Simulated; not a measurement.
Method: DFT PBE, scalar-relativistic, plane waves, PAW. All cells share a 420 eV cutoff and Γ-centred k meshes spaced at most about 0.3 Å⁻¹ (about 0.25 or finer for metals, 2π included). No spin polarisation in the final relaxations.

These are static total energies at zero pressure.

Two relaxed structures of Sn₃GeSe₄:

A.

```cif
data_structure
_symmetry_space_group_name_H-M 'Pm-3m'
_symmetry_Int_Tables_number 221
_cell_length_a 5.9716
_cell_length_b 5.9716
_cell_length_c 5.9716
_cell_angle_alpha 90.000
_cell_angle_beta 90.000
_cell_angle_gamma 90.000
_cell_volume 212.95
loop_
_atom_site_label
_atom_site_type_symbol
_atom_site_symmetry_multiplicity
_atom_site_Wyckoff_symbol
_atom_site_fract_x
_atom_site_fract_y
_atom_site_fract_z
_atom_site_occupancy
Sn1 Sn 3 c 0.50000 0.00000 0.50000 1
Ge1 Ge 1 a 0.00000 0.00000 0.00000 1
Se1 Se 1 b 0.50000 0.50000 0.50000 1
Se2 Se 3 d 0.00000 0.50000 0.00000 1
```

B.

```cif
data_structure
_symmetry_space_group_name_H-M 'Cmmm'
_symmetry_Int_Tables_number 65
_cell_length_a 8.4445
_cell_length_b 11.9345
_cell_length_c 4.2168
_cell_angle_alpha 90.000
_cell_angle_beta 90.000
_cell_angle_gamma 90.000
_cell_volume 424.97
loop_
_atom_site_label
_atom_site_type_symbol
_atom_site_symmetry_multiplicity
_atom_site_Wyckoff_symbol
_atom_site_fract_x
_atom_site_fract_y
_atom_site_fract_z
_atom_site_occupancy
Sn1 Sn 4 f 0.25000 0.25000 0.50000 1
Sn2 Sn 2 b 0.50000 0.00000 0.00000 1
Ge1 Ge 2 a 0.00000 0.00000 0.00000 1
Se1 Se 4 i 0.50000 0.74415 0.00000 1
Se2 Se 4 h 0.76169 0.00000 0.50000 1
```

Question: Which arrangement of the elements on these sites is preferred, and by what margin?

Answer: B is lower, by 10 meV/atom. The two share one framework of sites and differ in which element sits where. A has Sn and Ge ordered on rock salt sites, space group Pm-3m (No. 221), 26.6 Å³/atom and no gap on its mesh; B has Sn and Ge ordered on rock salt sites, space group Cmmm (No. 65), 26.6 Å³/atom and no gap. Counting Ge or Se atoms around Sn (for each partner element, those within 1.25 times its shortest distance or 1.15 times the sum of covalent radii, where it is the nearest in units of that sum or under 1.3), A and B both have Sn 6. In A, Sn is surrounded by 6 Se at 2.99 Å; around Ge lie 6 Se at 2.99 Å; around Se on a site of symmetry m-3m lie 6 Sn at 2.99 Å; 1 more site not described. In B, Sn on a site of symmetry 2/m is surrounded by 6 Se at 2.98–2.99 Å; Ge is surrounded by 6 Se at 2.91 Å; Se on a site of symmetry m2m has 1 Ge at 2.91 Å and 5 Sn at 2.98–3.05 Å; 2 more sites not described. Both come from invented guesses. A third cell relaxed alike, in Pm, lies 9 meV/atom below the lower of the two; the Cmmm cell fell into it when its atoms were moved at random.

The zero gap of Pm-3m may come from the functional, which often closes small gaps. Cells relaxed within their symmetry can be saddle points; a later kick test found a lower structure for Sn3GeSe4 Cmmm.

Run times: 3 of the runs behind this (PBE cell relaxation; inputs of 8 atoms) took 23 s to 6 min of wall time each, on one thread of Intel Xeon 6975P-C (Granite Rapids). Launch command: `dft run input.yaml --threads 1 --pin off --max-ram 2560MiB --backend cpu --events-out ev --progress --plain --runs-dir out`. The hosts were shared with other jobs. The program was a development build.
